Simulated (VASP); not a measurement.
Crystal: KFeO2.

```
K Fe O
1.0
     3.28761    0.00000    0.00000
    -1.64381    2.84716    0.00000
     0.00000    0.00000    6.00845
K Fe O
1 1 2
Direct
  0.00000 0.00000 0.50000
  0.00000 0.00000 0.00000
  0.33333 0.66667 0.23327
  0.66667 0.33333 0.76673
```

The cell was built by a generator and needn't be a form met in nature.

| Quantity | Value |
| --- | --- |
| Program | VASP 6.6.1 |
| Task | relaxation of cell and atoms |
| Functional | PBE |
| Potentials or basis | VASP PAW PBE potentials, release 64 (K_sv, Fe, O) |
| Cutoff | 520 eV |
| k mesh | 5 × 5 × 3 |
| Occupations | gaussian, width 0.15 eV |
| Spin | collinear spin, ferromagnetic start |
| Starting moments | [0.0, 3.0, 0.0, 0.0] μB |

At the start: pressure -6.9 GPa; volume 14.06 Å³/atom.

How do energy, volume and symmetry change on relaxing?

Over 10 steps the energy falls by 437.4 meV/atom and the volume is 12.99 Å³/atom (-7.6 %); space group P-3m1 (No. 164, to 0.05 Å); moment 4.81 μB per cell.

The path:
| step | energy change (eV) | largest force (eV/Å) | pressure (GPa) | volume (Å³) |
| --- | --- | --- | --- | --- |
| 1 | 0.0000 | 3.8902 | -6.88 | 56.24 |
| 2 | -1.3252 | 2.0800 | -0.97 | 51.46 |
| 3 | -1.5950 | 0.2335 | 7.93 | 48.46 |
| 4 | -1.5970 | 0.3547 | 6.84 | 48.68 |
| 5 | -1.7485 | 0.1379 | 0.18 | 52.05 |
| 6 | -1.7485 | 0.1371 | 0.26 | 52.02 |
| 7 | -1.7485 | 0.1348 | -0.23 | 51.95 |
| 8 | -1.7116 | 0.0803 | 3.50 | 50.31 |
| 9 | -1.7479 | 0.1204 | 0.58 | 51.82 |
| 10 | -1.7498 | 0.0225 | -0.01 | 51.98 |

Final structure:
```
K Fe O
1.0
     3.11129    0.00000    0.00000
    -1.55564    2.69446    0.00000
     0.00000    0.00000    6.20040
K Fe O
1 1 2
Direct
  0.00000 0.00000 0.50000
  0.00000 0.00000 0.00000
  0.33333 0.66667 0.17575
  0.66667 0.33333 0.82425
```

Caveat: the k mesh is coarse (spacing up to 0.44 Å⁻¹), so the values aren't converged; a cell with one magnetic atom can't hold antiferromagnetic order, which such compounds often take.

The PBE cell relaxation behind this (4 atoms in its input) took 64 s of wall time on one MPI rank of Intel Xeon 6975P-C (Granite Rapids). The command was `mpirun -np 1 vasp_std > vasp.out`. The host was shared with other jobs, which can slow a run.
